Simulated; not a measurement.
input.yaml

```yaml
crystal:
  lattice:
    - [0.0, 3.0245488527, 3.0245488527]
    - [3.0245488527, 0.0, 3.0245488527]
    - [3.0245488527, 3.0245488527, 0.0]
  atoms:
    - { symbol: Zn, position: [0.125, 0.125, 0.125] }
    - { symbol: Zn, position: [0.875, 0.875, 0.875] }
hamiltonian:
  xc: pbe
  pseudopotentials:
    kind: paw
    paw:
      Zn: "pseudopotentials/Zn.paw"
basis:
  ecutwfc: 420
  fft_grid_basis: typed
kpoints:
  mp_grid: { grid: [11, 11, 11], shift: [0, 0, 0] }
magnetization:
  spin_polarized: false
scf:
  occupations: { method: fermi_dirac, width: 0.1 }
  lower_state_search: "off"
output:
  stress: true
```

Output

```
Engine: dft, x86_64-unknown-linux-gnu
Pseudopotentials: kind: paw
Pseudopotential: Zn, paw, valence charge 12, recommended cutoff 420 eV (normal) 
Functional definition: PBE
  parameter kappa = 0.804
  parameter beta = 0.06672455060314922
  exchange = pbe_x(kappa = kappa, mu = beta*pi^2/3)
  correlation = pbe_c(beta = beta)
Crystal: 2 atoms, lattice volume = 55.337 Å³
Basis set: ecut = 420 eV, 1067 PW (Γ)
Bands: 16, of which v1, the nominal top of the filled ones, is band 12 counted from 1 (11 counted from 0)
Symmetry: 48 space group operations
Space group: Fd-3m (ITA 227), of the structure as read, at distance tolerance 3.8e-5 Å
k-points: 56 of 1331
Non-local potential: Zn, projectors of the file, l = 0: 2, l = 1: 2, l = 2: 3, l = 3: 1
PAW form: soft (Blöchl's): semilocal exchange-correlation on the pseudo side does not see the compensation charge
PAW one-centre angular grid: Zn, 590 points (default); XC on 64 Gauss nodes
Initial density: superposition of atomic densities (neutral atoms: chi_scale 0, normalization atom), corrected by the library's trained network
Initial wavefunctions: pseudopotential atomic-orbital guess
Functional: x = pbe(κ = 0.804, μ = 0.2195149727645171), c = pbe(β = 0.06672455060314922)
SCF iter   1: F=—  HF=-6637.090860 eV  |F-HF|=—  |Δ(HF+E_count)|=         —  Δρ=2.02e-3  dr2=1.11e-3  ethr=1.77e-3  ⟨swp⟩=5.4  Hψ=4328  notcnv=0
SCF iter   2: F=—  HF=-6637.092124 eV  |F-HF|=—  |Δ(HF+E_count)|=   1.26e-3  Δρ=3.97e-3  dr2=4.89e-3  ethr=4.63e-6  ⟨swp⟩=2.0  Hψ=2016  notcnv=0
SCF iter   3: F=—  HF=-6637.090004 eV  |F-HF|=—  |Δ(HF+E_count)|=   2.12e-3  Δρ=4.91e-4  dr2=7.98e-5  ethr=4.63e-6  ⟨swp⟩=2.0  Hψ=1562  notcnv=0
SCF iter   4: F=—  HF=-6637.090013 eV  |F-HF|=—  |Δ(HF+E_count)|=   9.16e-6  Δρ=4.57e-4  dr2=6.98e-5  ethr=3.33e-7  ⟨swp⟩=2.0  Hψ=1460  notcnv=0
SCF iter   5: F=—  HF=-6637.089998 eV  |F-HF|=—  |Δ(HF+E_count)|=   1.50e-5  Δρ=1.84e-4  dr2=1.04e-5  ethr=2.91e-7  ⟨swp⟩=2.0  Hψ=1561  notcnv=0
SCF iter   6: F=—  HF=-6637.089995 eV  |F-HF|=—  |Δ(HF+E_count)|=   2.70e-6  Δρ=6.03e-5  dr2=1.10e-6  ethr=4.31e-8  ⟨swp⟩=2.8  Hψ=1503  notcnv=0
SCF iter   7: F=-6637.089995 eV  HF=-6637.089995 eV  |F-HF|=2.64e-8  |Δ(HF+E_count)|=   3.10e-7  Δρ=9.85e-6  dr2=2.90e-8  ethr=4.17e-10  ⟨swp⟩=3.0  Hψ=3871  notcnv=0
SCF 1 converged in 7 iterations: F = -6637.089995 eV  dr2 = 2.90e-8
SCF converged after 7 iterations
Free energy (F): -6637.089995 eV
Harris-Foulkes:  -6637.089995 eV  (|F-HF|=2.64e-8)
Internal energy: -6637.054758 eV  (E = F + TS)
E sigma→0 (E₀):  -6637.072376 eV
Entropy (-TS):   -0.035237 eV (-17.619 meV/atom)
Fermi energy:    4.278166 eV
--- Per-component energies (eV) ---
  E_band       = -51.678516
  E_kinetic    = 258.662220
  E_local      = -4050.697670  (includes V_loc(G=0)·N_el)
  E_nonlocal   = 1222.235782
  E_hartree    = 1701.742918
  E_xc         = -272.236264
  E_vxc        = -100.573948  (∫ρ·V_xc dr)
  E_paw        = -3650.239447  (= ΣΔE_a)
  E_vpaw       = -784.777157  (= ΣTr[D̂ρ^β])
  E_aug_tail   = -0.000722  (compensation charges beyond the density's cutoff)
  E_ewald      = -1846.521575
  E_smearing   = -0.035237  (= −TS)
  E_closure    = -0.000000  (closes the sum)
  Σ components = -6637.089995   (vs F -6637.089995, Δ=0.00e0)
--- Stress (GPa, compression-positive) ---
       -2.142411      -0.000000      -0.000000
        0.000000      -2.142411       0.000000
        0.000000      -0.000000      -2.142411
  P = ⅓ Tr σ = -2.1424 GPa (-21.424 kbar)
```

Command:

```sh
dft run input.yaml --threads 1 --pin off --max-ram 3584MiB --backend cpu --events-out ev --progress --plain --runs-dir out
```

On 1 thread of Intel(R) Xeon(R) Platinum 8259CL CPU @ 2.50GHz (Skylake/Cascade Lake) (shared host) this took about 3.6 s of wall time and 3.6 s of CPU time.
